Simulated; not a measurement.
A free-standing honeycomb monolayer of MgSe, relaxed with r2SCAN: 6 runs, each a construction of maximally localised Wannier functions. The sheet's in-plane cell has a = 4.281 Å, b = 4.281 Å (γ = 120.0°), and its outermost atoms lie 0.00 Å apart along the normal. Around Mg lie 3 Se at 2.47 Å; around Se lie 3 Mg at 2.47 Å. The calculation is non-magnetic, and the structure need not be a phase that has been made.

```xyz
2
Lattice="4.2811 0.0000 0.0000 -2.1406 3.7076 0.0000 0.0000 0.0000 24.6000" Properties=species:S:1:pos:R:3 pbc="T T F"
Mg    0.0000    2.4717    8.2000
Se    2.1406    1.2359    8.2000
```
The sheet repeats along a and b alone.

Windows count from the top of the filled bands; a dash means that no such window was set (without an outer window there is no disentanglement). Rows marked drawn have settings drawn at random (some not listed).

```csv
functional,SCF mesh,trial orbitals,functions,mesh,window (eV),frozen (eV),settings,Ω total (Å²),Ω invariant (Å²),largest spread (Å²),least projectability,"interpolation miss of the model's filled bands (eV, to the nearest computed level)"
PBE,6×6×1,"Se s, Se p",4,6×6×1,–,–,chosen,6.49,5.53,1.84,0.94,0.012
PBE,6×6×1,Se p,3,6×6×1,–,–,chosen,6.66,6.60,2.24,0.93,0.012
r2SCAN,6×6×1,"Se s, Se p",4,6×6×1,–,–,chosen,6.31,5.33,1.79,0.95,0.008
PBE+SOC,6×6×1,"Se s, Se p",8,6×6×1,–,–,chosen,12.98,11.06,1.84,0.94,–
PBE+SOC,6×6×1,Se p,6,6×6×1,–,–,chosen,13.32,13.19,2.24,0.93,–
PBE,6×6×1,"Mg s, Se p (plain search)",4,6×6×1,-10.0 to +14.8,-7.0 to +3.6,drawn,9.01,8.80,2.96,0.52,0.014
```

Only the levels marked +SOC include spin-orbit coupling.

Run times: 6 timed runs behind this (inputs of 2 atoms) needed 21 to 30 s of wall time each (median 22 s), on one NVIDIA H100 GPU, with 2 threads of AMD EPYC 7R13 (Zen 3). The hosts were shared, so the times are rough. The program was a development build.
